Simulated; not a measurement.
## PbFCl-type BiClO

Level of theory: DFT, PBEsol, scalar-relativistic, no spin polarisation; plane waves to 420 eV with PAW datasets, 8×8×4 k-mesh; PAW files: the program's generated set soft_2.

```
Bi O Cl
1.0
     3.87946    0.00000    0.00000
     0.00000    3.87946    0.00000
     0.00000    0.00000    7.36667
Bi O Cl
2 2 2
Direct
  0.50000 0.00000 0.17127
  0.00000 0.50000 0.82873
  0.00000 0.00000 0.00000
  0.50000 0.50000 0.00000
  0.50000 0.00000 0.64963
  0.00000 0.50000 0.35037
```

The start was a prototype's sites filled with these elements; the Crystallography Open Database holds the compound in this structure.

What is the high-frequency dielectric tensor ε∞ (density-functional perturbation theory, local fields included)?

```
6.71 0.00 0.00
0.00 6.71 0.00
0.00 0.00 5.22
```

What is the static dielectric tensor, the lattice's part included?

```
52.40  0.00  0.00
 0.00 52.40  0.00
 0.00  0.00 12.66
```

Give the Born effective charges (a third of the trace, site by site).

Bi 4.77; O -2.90; Cl -1.88 e.

Where do the optical modes lie for q → 0 along (0.00, 0.00, 1.00), with the long-range field?

70 (×2), 90 (×2), 142, 142 (×2), 181, 192, 292 (×2), 393, 443 (×2), 522 cm⁻¹.

Where do the optical modes lie for q → 0 along (0.00, 1.00, 0.00), with the long-range field?

70 (×2), 90, 128, 142, 142 (×2), 168, 192, 292, 393, 435, 443 (×2), 471 cm⁻¹.

Sketch the imaginary part of the dielectric function for independent particles (no excitons, no local fields), averaged over directions.

On a grid of 0.25 eV up to 12 eV it peaks at 5.25 eV with ε2 = 13.6; the gap on the mesh is 2.53 eV, and the smallest direct one, where absorption can begin, 2.92 eV.
ħω (eV), ε2 and a bar:
```
     0.00       0.00 
     0.50       0.00 
     1.00       0.00 
     1.50       0.00 
     2.00       0.00 
     2.50       0.00 
     3.00       0.13 
     3.50       0.49 #
     4.00       4.14 #########
     4.50      13.25 ##############################
     5.00      12.05 ###########################
     5.50      13.18 ##############################
     6.00       9.97 #######################
     6.50       9.48 #####################
     7.00       5.53 #############
     7.50       4.74 ###########
     8.00       3.27 #######
     8.50       2.59 ######
     9.00       1.57 ####
     9.50       1.99 #####
    10.00       1.93 ####
    10.50       3.74 ########
    11.00       3.88 #########
    11.50       3.48 ########
    12.00       2.64 ######
```

The principal values of ε∞, 5.22, 6.71, give refractive indices of 2.28, 2.59 below the gap, so the crystal is birefringent.

Semilocal functionals make the gap too small and so ε∞ somewhat too large. For elements this heavy, spin–orbit coupling would shift levels and gaps; it isn't included here.

The dielectric anisotropy is mainly a lattice effect: the static response reaches 52.40 in the plane but only 12.66 along the layer normal, while the electronic part differs far less. Comparing the two propagation directions suggests that the soft in-plane polar mode at 90 cm⁻¹ rises to 168 cm⁻¹ when longitudinal. Its low frequency and large dipole account for most of the in-plane ionic screening. The Born charges exceed the formal ionic values for all three elements, a sign of dynamic covalency between Bi 6s and 6p states and the anion p states. The smaller ε∞ along the normal fits the layered structure, where weakly bonded chlorine-faced gaps interrupt the polarisable Bi–O sheets, and makes the crystal optically negative.

On this mesh the gap is indirect, and absorption stays weak just above the direct threshold before rising steeply, probably because the first direct transitions have small matrix elements or a low joint density of states. The real zone-centre frequencies don't establish dynamical stability at other wavevectors.

Wall times: PBEsol single point (6 atoms), 38 s; PBEsol phonon run, 2.1 min. They ran on 4 threads of Arm Neoverse V2. Launch command: `dft run input.yaml --threads 4 --pin off --max-ram 7168MiB --backend cpu --events-out ev --progress --plain --runs-dir out`. Each time covers all that its run computed. The hosts were shared with other jobs. The program was a development build.
